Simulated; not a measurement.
Theory: DFT PBE, scalar-relativistic, plane waves, PAW. Cutoff 420 eV, Γ-centred meshes of about 0.25 Å⁻¹ or finer for metals and 0.3 Å⁻¹ for insulators (2π included), Gaussian smearing. Collinear spin where magnetic atoms keep a moment.

Relaxed structures of Yb₂SF₄, with energies over the first row. Coordination counts F or S atoms around Yb (for each partner element, those within 1.25 times its shortest distance or 1.15 times the sum of covalent radii, where it is the nearest in units of that sum or under 1.3; a plus sign parts groups by distance over the sum of covalent radii).

```csv
#,form,sites,V (Å³/atom),coordination,ΔE (meV/atom),moments
1,P-4m2,"Yb 2g; S 1b; F 2g, 1c, 1d",14.6,Yb 10,0,ferromagnetic moments up to 0.5 μB
2,P-3m1,"Yb 2d; S 1b; F 2d, 2d",19.2,Yb 1+6,95,ferromagnetic moments up to 0.7 μB
```

A further structure, relaxed alike (ferromagnetic moments up to 0.4 μB):

```cif
data_structure
_symmetry_space_group_name_H-M 'P 1'
_symmetry_Int_Tables_number 1
_cell_length_a 5.2687
_cell_length_b 5.2687
_cell_length_c 4.3994
_cell_angle_alpha 90.000
_cell_angle_beta 90.000
_cell_angle_gamma 90.000
_cell_volume 122.13
loop_
_atom_site_label
_atom_site_type_symbol
_atom_site_fract_x
_atom_site_fract_y
_atom_site_fract_z
_atom_site_occupancy
Yb1 Yb 0.50000 0.00000 0.59610 1
Yb2 Yb 0.00000 0.50000 0.59610 1
S1 S 0.00000 0.00000 0.77984 1
F1 F 0.00000 0.00000 0.27254 1
F2 F 0.50000 0.00000 0.10180 1
F3 F 0.00000 0.50000 0.10180 1
F4 F 0.50000 0.50000 0.59021 1
```

Task: Where does it fall in the ranking, and at what energy?

Result: It is the highest, 172 meV/atom above row 1, with space group P4mm (No. 99) and 17.4 Å³/atom. Counting F or S atoms around Yb, this cell has Yb 4+2 and row 1 has Yb 10. Yb is surrounded by 2 F at 2.17–2.22 Å, 2 F at 2.63 Å and 2 S at 2.76 Å; around S lie 2 F at 2.17–2.23 Å and 4 Yb at 2.76 Å; around F on a site of symmetry 4mm lie 2 S at 2.17–2.23 Å; F on a site of symmetry 2mm is surrounded by 2 Yb at 2.17–2.22 Å; 1 more site not described.

Weakly bound directions are ill-defined at this level, which has no dispersion term (P-3m1), and this can change margins and order among such cells. In such compounds of Yb a zero gap at this level may well be an artefact, since no Hubbard U is applied. The magnetic state reached may not be the lowest. Cells relaxed within their symmetry can be saddle points. Some candidate types were left out of the draw beforehand, so a known form may be missing.

Run times: 3 of the runs behind this (PBE cell relaxation; inputs of 7 atoms) took 10 to 18 min of wall time each, on one thread of Arm Neoverse V1. Launch command: `dft run input.yaml --threads 1 --pin off --max-ram 2560MiB --backend cpu --events-out ev --progress --plain --runs-dir out`. The hosts were shared, and the program was a development build.
